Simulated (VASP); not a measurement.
SnS:

```xyz
2
Lattice="2.2852 -2.7595 0.0000 2.2852 2.7595 0.0000 0.0000 0.0000 3.6138" Properties=species:S:1:pos:R:3 pbc="T T T"
Sn    0.0000    0.0000    0.0000
S     2.2852    0.0000    1.8069
```

The cell was built by a generator and needn't be a form met in nature.

- Program: VASP 6.6.1
- Task: relaxation of cell and atoms
- Functional: revPBE
- Potentials or basis: VASP PAW PBE potentials, release 64 (Sn_d, S)
- Cutoff: 600 eV
- k mesh: 8 × 8 × 7
- Occupations: fermi-dirac, width 0.05 eV
- Spin: no spin polarisation

At the start: pressure 1.6 GPa; volume 22.79 Å³/atom.

How do energy, volume and symmetry change on relaxing?

Over 33 steps the energy falls by 5.9 meV/atom and the volume is 24.39 Å³/atom (+7.0 %); space group Cmmm (No. 65, to 0.05 Å).

The path:
```tsv
step	energy change (eV)	largest force (eV/Å)	pressure (GPa)	volume (Å³)
1	0.0000	0.0000	1.60	45.58
2	-0.0064	0.0000	-0.24	47.10
3	-0.0066	0.0000	0.03	46.88
4	-0.0066	0.0000	0.01	46.90
5	-0.0066	0.0000	-0.02	46.93
6	-0.0067	0.0000	0.01	46.99
7	-0.0068	0.0000	-0.02	47.01
8	-0.0070	0.0000	0.01	47.08
9	-0.0074	0.0000	0.04	47.20
10	-0.0083	0.0000	0.17	47.44
11	-0.0107	0.0000	0.45	47.87
12	0.0000	0.0000	1.44	48.51
13	-0.0108	0.0000	0.55	47.98
14	-0.0108	0.0000	0.56	48.00
15	-0.0109	0.0000	0.54	48.06
16	-0.0110	0.0000	0.52	48.16
17	-0.0110	0.0000	0.52	48.37
18	-0.0111	0.0000	0.44	48.41
19	-0.0114	0.0000	0.31	48.53
20	-0.0117	0.0000	0.04	48.77
21	-0.0117	0.0000	0.00	48.82
22	-0.0117	0.0000	-0.06	48.84
23	-0.0117	0.0000	-0.01	48.83
24	-0.0117	0.0000	-0.02	48.83
25	-0.0118	0.0000	-0.02	48.84
26	-0.0118	0.0000	-0.03	48.85
27	-0.0118	0.0000	-0.02	48.85
28	-0.0118	0.0000	0.01	48.84
29	-0.0118	0.0000	0.02	48.82
30	-0.0118	0.0000	0.04	48.80
31	-0.0118	0.0000	-0.01	48.80
32	-0.0118	0.0000	0.00	48.80
33	-0.0118	0.0000	0.01	48.79
```

Final structure:
```
Sn S
1.0
     2.16835   -2.99398    0.00000
     2.16835    2.99398    0.00000
     0.00000    0.00000    3.75762
Sn S
1 1
Direct
  0.00000 0.00000 0.00000
  0.50000 0.50000 0.50000
```

Caveat: the PAW data sets were made with another functional, which shifts forces and pressure a little.

Time and hardware: the revPBE cell relaxation behind this (2 atoms in its input) took 6.1 min of wall time on one MPI rank of Intel Xeon 6975P-C (Granite Rapids). The command was `mpirun -np 1 vasp_std > vasp.out`. The host was shared with other jobs, which can slow a run.
